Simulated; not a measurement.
Which starts lead to the lowest MoIr3 cell?

Level of theory: DFT PBE, scalar-relativistic, plane waves, PAW. The screen uses 420 eV, coarse Γ-centred meshes (up to 0.6 Å⁻¹ on the start cell), Gaussian smearing of 0.2 eV, tolerances of 0.08 eV/Å and 0.8 GPa and 16 steps at most, with the symmetry of each start kept. No spin polarisation. Energies are free energies per atom, good to about 0.1 eV/atom between metallic cells, end volumes are rough, and groups of ends are read at 0.1 Å.

The candidates are structure types from databases with the species swapped, cells proposed by chemical analogy and random cells on Wyckoff sites, with guessed sizes.

```csv
#,made from,sites,V start (Å³/atom)
1,random sites (R-3m),Mo 3b; Ir 9d,14.9
2,random sites (F-43m),"Mo 4c, 4a; Ir 24g",16.5
3,proposed by analogy (Pm-3m),Mo 1a; Ir 3c,14.4
4,random sites (P6/mmm),Mo 1a; Ir 3f,18.4
5,random sites (P6mm),"Mo 1a; Ir 1a, 2b",17.2
6,random sites (Im-3m),Mo 2a; Ir 6b,16.7
7,proposed by analogy (P6_3/mmc),Mo 2c; Ir 6h,14.4
8,random sites (R-3m),Mo 6c; Ir 18f,18.3
9,Ni3Sn cell (Fm-3m),"Mo 4a; Ir 4b, 8c",13.1
10,MgSn3 cell (P-6m2),"Mo 1b; Ir 1a, 2i",15.4
11,random sites (Pm-3m),Mo 1b; Ir 3d,15.4
12,random sites (P4/mmm),"Mo 1c; Ir 2g, 1b",14.6
13,proposed by analogy (I4/mmm),"Mo 2a; Ir 2b, 4d",14.4
14,random sites (P4mm),"Mo 1b; Ir 2c, 1a",14.5
15,random sites (Pm-3n),Mo 2a; Ir 6c,17.5
16,random sites (P4/mmm),"Mo 1b; Ir 1a, 1c, 1d",16.5
17,Ti3Ag cell (P4/mmm),"Mo 1a; Ir 2e, 1c",16.6
18,random sites (P4/mmm),"Mo 1a; Ir 1d, 2h",18.6
19,random sites (P-62m),Mo 1a; Ir 3f,16.9
20,proposed by analogy (Pmmn),"Mo 2a; Ir 4e, 2b",14.4
21,DyPd3 cell (Pm-3m),Mo 1a; Ir 3c,14.5
22,random sites (P6/mmm),Mo 1b; Ir 3f,18.2
23,Tm3Mg cell (P4/mmm),"Mo 1a; Ir 2h, 1b",19.5
```

Question: What does the screen give?

Answer: The lowest end has space group P6_3/mmc (No. 194) and 14.7 Å³/atom; only candidate 7 reaches it. The lowest start before relaxing, candidate 7, is that one. 2 other ends lie within 0.1 eV/atom of it, so the top isn't resolved yet.

| # | E start (eV/atom) | E end (eV/atom) | end group | V end (Å³/atom) | finished | same end as |
| --- | --- | --- | --- | --- | --- | --- |
| 7 | 0.01 | 0.00 | P6_3/mmc | 14.7 | yes | - |
| 20 | 0.08 | 0.04 | Pmmn | 14.7 | yes | - |
| 1 | 0.33 | 0.07 | Pm-3m | 14.7 | yes | - |
| 11 | 0.11 | 0.07 | Pm-3m | 14.7 | yes | 1 |
| 21 | 0.08 | 0.07 | Pm-3m | 14.7 | yes | 1 |
| 17 | 0.30 | 0.07 | Pm-3m | 14.7 | yes | 1 |
| 3 | 0.08 | 0.07 | Pm-3m | 14.7 | yes | 1 |
| 13 | 0.11 | 0.11 | I4/mmm | 14.7 | yes | - |
| 23 | 1.12 | 0.20 | P4/mmm | 14.8 | yes | - |
| 10 | 0.34 | 0.21 | P-6m2 | 14.8 | yes | - |
| 22 | 1.04 | 0.52 | P6/mmm | 15.4 | yes | - |
| 14 | 0.94 | 0.54 | P4/mmm | 15.2 | yes | - |
| 15 | 0.77 | 0.56 | Pm-3n | 15.4 | yes | - |
| 9 | 0.99 | 0.65 | Fm-3m | 15.1 | yes | - |
| 12 | 9.71 | 0.73 | P4/mmm | 16.4 | yes | - |
| 18 | 4.16 | 0.73 | P4/mmm | 16.4 | yes | 12 |
| 4 | 3.59 | 0.84 | P6/mmm | 16.0 | yes | - |
| 19 | 7.48 | 0.84 | P6/mmm | 15.9 | stopped early | 4 |
| 5 | 3.01 | 0.90 | P6mm | 19.3 | yes | - |
| 6 | 1.20 | 1.19 | Im-3m | 17.1 | yes | - |
| 2 | 1.58 | 1.19 | F-43m | 18.9 | yes | - |
| 16 | 2.21 | 1.20 | P4/mmm | 17.1 | yes | - |
| 8 | 4.88 | 1.82 | R-3m | 26.5 | yes | - |

Energies count from the lowest end; groups are read at 0.1 Å. Cells stopped early, at the step cap or the time limit, are upper bounds. Ends are matched loosely, so a merged end can be a slightly distorted copy, and ends listed apart can be strained forms of one structure.

Spin–orbit coupling, which can matter for Ir, is left out. The runs shown took about 7.9 CPU minutes on Intel(R) Xeon(R) Platinum 8488C (Sapphire Rapids), a shared host. Some candidate types were left out of the draw beforehand, so a known form may be missing.
